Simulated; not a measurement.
The following input was run with an electronic-structure code.

```yaml
crystal:
  lattice:
    - [2.441543, 2.440051, 4.870782]
    - [-2.440359, -2.441148, 4.870739]
    - [7.33462, -4.892945, 2.436817]
  atoms:
    - { symbol: B, position: [0.1976787716, 0.0020057948, 0.6084420577] }
    - { symbol: B, position: [0.0944446101, 0.4995754782, 0.8125679764] }
    - { symbol: B, position: [0.6018878164, 0.0002968432, 0.7998219115] }
    - { symbol: B, position: [0.0014237051, 0.0002757717, 0.0008367675] }
    - { symbol: B, position: [0.4058501867, 0.0019948762, 0.192213982] }
    - { symbol: B, position: [0.8054911671, 0.0043580576, 0.400336495] }
    - { symbol: B, position: [0.7001794079, 0.5000860934, 0.6050524305] }
    - { symbol: B, position: [0.5067430226, 0.4995587934, 0.9880854882] }
    - { symbol: B, position: [0.9050075004, 0.5000486865, 0.1955587234] }
    - { symbol: Al, position: [0.2998956213, 0.4989432681, 0.4002861627] }
    - { symbol: As, position: [0.5783185266, 0.876550537, 0.600647157] }
    - { symbol: As, position: [0.472894724, 0.374790478, 0.7967291132] }
    - { symbol: As, position: [0.9745617267, 0.8708372055, 0.8038386487] }
    - { symbol: As, position: [0.3781364644, 0.8708284667, 0.9967568255] }
    - { symbol: As, position: [0.7787280337, 0.8765153987, 0.1999525188] }
    - { symbol: As, position: [0.7110721207, 0.3699935168, 0.4003045304] }
    - { symbol: As, position: [0.1712712295, 0.9102405537, 0.4002913092] }
    - { symbol: As, position: [0.054261425, 0.3680977943, 0.6277594372] }
    - { symbol: As, position: [0.869431146, 0.3747587757, 0.0038695812] }
    - { symbol: As, position: [0.2818854717, 0.368072965, 0.1728245211] }
basis:
  ecutwfc: 500
kpoints:
  mp_grid: { grid: [4, 4, 3] }
hamiltonian:
  xc: r2scan
scf:
  occupations: { method: gaussian, width: 0.02 }
  n_extra_bands: 10
output:
  forces: true
  stress: true
  eigenvalues: true
  populations: true
  dos:
    method: { smearing: { sigma: 0.1, scheme: gaussian } }
    projected: true
    de: 0.02
  write_density: true
  write_potential: true
  elf: true
  volumetric_format: npy
```

Launched with
```bash
dft run input.yaml --threads 4 --pin off --max-ram 9216MiB --backend cpu --events-out ev --progress --plain --runs-dir out
```

Theory: DFT r2SCAN, scalar-relativistic, plane waves, PAW.

Part of what the program printed, abridged (iterations and final results):

```
SCF iter   1: F=—  HF=-50596.364413 eV  |F-HF|=—  |Δ(HF+E_count)|=         —  Δρ=5.70e-3  dr2=1.35e-1  dr2_τ=7.82e-1  ethr=1.77e-3  ⟨swp⟩=6.6  Hψ=10399  notcnv=0
SCF iter   2: F=—  HF=-50596.599554 eV  |F-HF|=—  |Δ(HF+E_count)|=   2.35e-1  Δρ=3.06e-3  dr2=3.01e-2  dr2_τ=5.32e-4  ethr=7.51e-5  ⟨swp⟩=3.0  Hψ=5795  notcnv=0  defer=91
SCF iter   3: F=—  HF=-50596.596543 eV  |F-HF|=—  |Δ(HF+E_count)|=   3.01e-3  Δρ=1.40e-3  dr2=6.03e-3  dr2_τ=7.76e-5  ethr=1.67e-5  ⟨swp⟩=2.3  Hψ=3314  notcnv=0  defer=91
SCF iter   4: F=—  HF=-50596.596305 eV  |F-HF|=—  |Δ(HF+E_count)|=   2.38e-4  Δρ=3.28e-4  dr2=3.55e-4  dr2_τ=6.10e-6  ethr=3.35e-6  ⟨swp⟩=2.0  Hψ=3551  notcnv=0  defer=91
SCF iter   5: F=—  HF=-50596.596390 eV  |F-HF|=—  |Δ(HF+E_count)|=   8.58e-5  Δρ=6.91e-5  dr2=1.59e-5  dr2_τ=3.30e-7  ethr=1.97e-7  ⟨swp⟩=2.0  Hψ=3523  notcnv=0  defer=91
SCF iter   6: F=—  HF=-50596.596402 eV  |F-HF|=—  |Δ(HF+E_count)|=   1.20e-5  Δρ=1.48e-5  dr2=7.17e-7  dr2_τ=2.95e-8  ethr=8.81e-9  ⟨swp⟩=2.0  Hψ=4327  notcnv=0  defer=91
SCF iter   7: F=—  HF=-50596.596403 eV  |F-HF|=—  |Δ(HF+E_count)|=   1.77e-7  Δρ=4.44e-6  dr2=7.41e-8  dr2_τ=1.80e-9  ethr=5.56e-11  ⟨swp⟩=15.0  Hψ=22059  notcnv=0
SCF iter   8: F=-50596.596403 eV  HF=-50596.596403 eV  |F-HF|=1.27e-9  |Δ(HF+E_count)|=   9.58e-8  Δρ=2.04e-6  dr2=1.09e-8  dr2_τ=3.78e-10  ethr=4.11e-11  ⟨swp⟩=8.0  Hψ=16166  notcnv=0
SCF 1 converged in 8 iterations: F = -50596.596403 eV  dr2 = 1.09e-8
SCF converged after 8 iterations
Free energy (F): -50596.596403 eV
Harris-Foulkes:  -50596.596403 eV  (|F-HF|=1.27e-9)
Internal energy: -50596.596403 eV  (E = F + TS)
E sigma→0 (E₀):  -50596.596403 eV
Fermi energy:    11.089393 eV
--- Per-component energies (eV) ---
  E_band       = -2316.102051
  E_kinetic    = 1484.036877
  E_local      = -17671.780649  (includes V_loc(G=0)·N_el)
  E_nonlocal   = -6578.351008
  E_hartree    = 9740.346232
  E_xc         = -1060.055847
  E_vxc        = -1243.221027  (∫ρ·V_xc dr)
  E_paw        = -19683.191233  (= ΣΔE_a)
  E_vpaw       = 2150.839201  (= ΣTr[D̂ρ^β])
  E_aug_tail   = -0.000072  (compensation charges beyond the density's cutoff)
  E_vtau       = 61.684299  (kinetic-family band-sum trace: ∫τ·v_τ [+ j·A + Jᵃ·Aᵃ] dr)
  E_ewald      = -16812.800539
  E_core_change = -14.800164  (= ΣΔE_core)
  E_smearing   =  0.000000  (= −TS)
--- Forces (eV/Å), atoms counted from 1 ---
  atom   1  B     -0.01265622     0.00160723    -0.02019663
  atom   2  B     -0.00544498    -0.00301069    -0.02440694
  atom   3  B     -0.00952452    -0.00102639    -0.02273731
  atom   4  B     -0.01000257    -0.00075713    -0.02306216
  atom   5  B     -0.00684511    -0.00345453    -0.02130440
  atom   6  B     -0.01107558    -0.00341382    -0.02599738
  atom   7  B     -0.00728965    -0.00069241    -0.02377694
  atom   8  B     -0.01546825     0.00783729    -0.02267618
  atom   9  B     -0.00394436    -0.00198873    -0.02268514
  atom  10  Al     0.00076939     0.00180046    -0.01913704
  atom  11  As     0.01353175    -0.00343277     0.02447584
  atom  12  As     0.01027035    -0.00091632     0.02934114
  atom  13  As     0.01141970    -0.00096980     0.02419875
  atom  14  As     0.00841675     0.00298541     0.02343864
  atom  15  As     0.00303205     0.00502474     0.02278366
  atom  16  As     0.00939338     0.00484792     0.02054180
  atom  17  As     0.00577272    -0.00296729     0.02504175
  atom  18  As     0.00790473     0.00458502     0.02235565
  atom  19  As     0.00337674    -0.00114361     0.02247046
  atom  20  As     0.00835787    -0.00492630     0.01133511
--- Stress (GPa, compression-positive) ---
       -0.040702       0.042411      -0.041300
        0.042411      -0.010442       0.042059
       -0.041300       0.042059       0.112646
  P = ⅓ Tr σ = 0.0205 GPa (0.205 kbar)
--- Band table (eV; the first three rows and the last of 26) ---
  k-point 0: bands = ["-26.3025", "-26.3015", "-26.3012", "-26.3009", "-26.3000", "-26.2986", "-26.2839", "-26.2837", "-26.2825", "-26.2825", "-26.2548", "-26.2547", "-26.2512", "-26.2505", "-26.2498", "-26.2492", "-26.2351", "-26.2338", "-26.2321", "-26.2307", "-26.1994", "-26.1976", "-26.1965", "-26.1958", "-26.1944", "-26.1929", "-26.1777", "-26.1765", "-26.1752", "-26.1740", "-25.9239", "-25.9218", "-25.9177", "-25.9174", "-25.9167", "-25.9161", "-25.8993", "-25.8989", "-25.8934", "-25.8882", "-25.8868", "-25.8863", "-25.8853", "-25.8835", "-25.8826", "-25.8812", "-25.8805", "-25.8584", "-25.8467", "-25.8456", "-5.3719", "-3.7756", "-3.6127", "-2.5446", "-2.2934", "-2.0009", "-1.3266", " ...
  k-point 1: bands = ["-26.3025", "-26.3015", "-26.3012", "-26.3008", "-26.3000", "-26.2986", "-26.2839", "-26.2836", "-26.2825", "-26.2824", "-26.2548", "-26.2547", "-26.2513", "-26.2505", "-26.2498", "-26.2492", "-26.2352", "-26.2338", "-26.2321", "-26.2307", "-26.1994", "-26.1976", "-26.1965", "-26.1958", "-26.1944", "-26.1929", "-26.1777", "-26.1765", "-26.1752", "-26.1740", "-25.9239", "-25.9218", "-25.9177", "-25.9174", "-25.9167", "-25.9161", "-25.8993", "-25.8989", "-25.8934", "-25.8882", "-25.8869", "-25.8863", "-25.8853", "-25.8835", "-25.8825", "-25.8812", "-25.8805", "-25.8584", "-25.8467", "-25.8456", "-5.1959", "-4.5694", "-2.6443", "-2.4896", "-2.3649", "-1.8624", "-1.5877", " ...
  k-point 2: bands = ["-26.3024", "-26.3015", "-26.3013", "-26.3009", "-26.3000", "-26.2986", "-26.2839", "-26.2837", "-26.2825", "-26.2825", "-26.2549", "-26.2547", "-26.2511", "-26.2505", "-26.2497", "-26.2491", "-26.2351", "-26.2338", "-26.2321", "-26.2307", "-26.1994", "-26.1975", "-26.1968", "-26.1960", "-26.1944", "-26.1929", "-26.1777", "-26.1765", "-26.1752", "-26.1740", "-25.9238", "-25.9219", "-25.9178", "-25.9172", "-25.9167", "-25.9162", "-25.8994", "-25.8989", "-25.8933", "-25.8880", "-25.8868", "-25.8864", "-25.8851", "-25.8836", "-25.8825", "-25.8814", "-25.8805", "-25.8585", "-25.8467", "-25.8458", "-5.1200", "-3.5437", "-3.4753", "-3.1907", "-2.2125", "-2.0089", "-1.9133", " ...
  k-point 25: bands = ["-26.3025", "-26.3015", "-26.3014", "-26.3009", "-26.3000", "-26.2986", "-26.2839", "-26.2837", "-26.2825", "-26.2825", "-26.2554", "-26.2553", "-26.2505", "-26.2503", "-26.2494", "-26.2493", "-26.2350", "-26.2349", "-26.2310", "-26.2309", "-26.1987", "-26.1987", "-26.1963", "-26.1963", "-26.1933", "-26.1932", "-26.1774", "-26.1774", "-26.1743", "-26.1742", "-25.9238", "-25.9221", "-25.9177", "-25.9171", "-25.9167", "-25.9162", "-25.8996", "-25.8987", "-25.8933", "-25.8882", "-25.8867", "-25.8864", "-25.8845", "-25.8838", "-25.8830", "-25.8816", "-25.8803", "-25.8583", "-25.8467", "-25.8456", "-4.0680", "-3.7969", "-3.4760", "-2.9604", "-2.8272", "-2.6765", "-2.5495",  ...
--- Löwdin populations: 20 sites ---
  site symbol q [e]
     0      B      3.5190
     1      B      3.5615
     2      B      3.5364
     3      B      3.5364
     4      B      3.5190
     5      B      3.5263
     6      B      3.5344
     7      B      3.5615
     8      B      3.5344
     9     Al      2.6358
    10     As     14.4312
    11     As     14.3961
    12     As     14.4147
    13     As     14.4147
    14     As     14.4312
    15     As     14.6593
    16     As     14.6741
    17     As     14.6439
    18     As     14.3960
    19     As     14.6435
  spilling = 0.002392 (of n_electrons = 180.000000)
```

The calculation finished and met its thresholds.

It took 62 s on 4 threads of Arm Neoverse V2, on a shared host, peak memory 1.9 GiB.